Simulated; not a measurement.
## Kick test of a cell of PrH3

The cell was found from a structure generator's guess, not taken from experiment.

The calculation used an electronic-structure code, DFT PBE, scalar-relativistic, plane waves, PAW, and for the lanthanide a 4f-in-core norm-conserving potential. Plane waves to 660 eV, a k mesh through Γ of 8×6×8 on the computed 8-atom cell and Gaussian smearing (0.02 eV); no spin polarisation.

The cell below (8 atoms, space group Pmmn (No. 59)) is relaxed within its symmetry.

```
Pr H
1.0
     3.99038    0.00000    0.00000
     0.00000    5.07400    0.00000
     0.00000    0.00000    4.17235
Pr H
2 6
Direct
  0.00000 0.00000 0.21473
  0.50000 0.50000 0.78527
  0.00000 0.75280 0.69271
  0.00000 0.24720 0.69271
  0.50000 0.25280 0.30729
  0.50000 0.74720 0.30729
  0.00000 0.50000 0.13233
  0.50000 0.00000 0.86767
```

For the test it was strained at random (σ = 1.5 % a component), the atoms were moved at random (σ = 0.10 Å), and all was relaxed again on a coarse 4×4×4 mesh (in the run’s order of axes) with 0.10 eV smearing, with no symmetry imposed.

Problem. Is the structure stable against such a distortion?

Solution. It returns, within 1 meV/atom of the unmoved cell on that mesh and with the same symmetry when read at 0.1 Å (Pm at 0.01 Å, so small strains and shifts remain). So it is stable against the distortions that fit this cell and that this random move excites. Modes that don't fit the cell aren't tested.

The lanthanide is trivalent by construction, without f bands, f moments or other valences.

Wall time of the runs with 8 atoms in the input, where recorded: PBE single point, 5.7 s; PBE cell relaxation (2 runs), 43 to 80 s each. They ran on one thread of Arm Neoverse V1. Launch command: `dft run input.yaml --threads 1 --pin off --max-ram 2816MiB --backend cpu --events-out ev --progress --plain --runs-dir out`. Each time covers all that its run computed. The hosts were shared, so the times are rough. The program was a development build.
